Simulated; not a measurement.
The calculation used DFT PBE, scalar-relativistic, plane waves, PAW. All cells share a 420 eV cutoff and Γ-centred k meshes spaced at most about 0.3 Å⁻¹ (about 0.25 or finer for metals, 2π included). No spin polarisation.

Temperature and zero-point effects are left out.

Two forms of SiTe₇ were relaxed alike.

A.

```
Si Te
1.0
     4.12989    0.00000    0.00000
    -2.06494    3.57659    0.00000
     0.00000    0.00000   16.17655
Si Te
1 7
Direct
  0.00000 0.00000 0.00000
  0.66667 0.33333 0.90415
  0.33333 0.66667 0.09585
  0.66667 0.33333 0.24371
  0.33333 0.66667 0.36920
  0.33333 0.66667 0.75629
  0.66667 0.33333 0.63080
  0.00000 0.00000 0.50000
```

B.

```
Si Te
1.0
     8.04004    0.00000    0.00000
     0.00000    8.04004    0.00000
     0.00000    0.00000    4.75933
Si Te
1 7
Direct
  0.00000 0.00000 0.44476
  0.24011 0.24011 0.44865
  0.75989 0.75989 0.44865
  0.75989 0.24011 0.44865
  0.24011 0.75989 0.44865
  0.50000 0.50000 0.66353
  0.50000 0.00000 0.64371
  0.00000 0.50000 0.64371
```

Problem. Which is lower in energy, and by how much?

Solution. A is lower, by 113 meV/atom. A has space group P-3m1 (No. 164), 29.9 Å³/atom and no gap on its mesh; B has space group P4mm (No. 99), 38.5 Å³/atom and no gap. Counting Te atoms around Si (those within 1.25 times the shortest such distance or 1.15 times the sum of covalent radii, 1.27 where that leaves under three), A has Si 6 and B has Si 4. B holds Te–Te nets (shortest 2.99 Å); in A the shortest Te–Te distance is 3.13 Å, near bonding range too. Even the lower one lies +0.12 eV/atom against the reference forms of the elements (uncorrected), so neither is stable at this level. In A, around Si lie 6 Te at 2.84 Å; Te on a site of symmetry 3m is surrounded by 3 Si at 2.84 Å and 3 Te at 3.38 Å; Te on a second site of symmetry 3m is surrounded by 3 Te at 3.13 Å and 3 Te at 3.38 Å; 2 more sites not described. In B, Si has 4 Te at 2.73 Å; around Te on a site of symmetry m lie 1 Si at 2.73 Å and 3 Te at 2.99–3.13 Å; Te on a site of symmetry 4mm is surrounded by 4 Te at 3.13 Å; 1 more site not described. Both come from invented guesses. The lowest form computed isn't among them: it has space group R3m (No. 160), 32.2 Å³/atom and lies 4 meV/atom below the best shown.

Weakly bound directions are ill-defined at this level, which has no dispersion term (P4mm), and this can change margins and order among such cells. Spin–orbit coupling, which can matter for Te, is left out. Cells relaxed within their symmetry can be saddle points. Some structure types and database cells were kept out of the candidates from the start, so a known form may be missing.
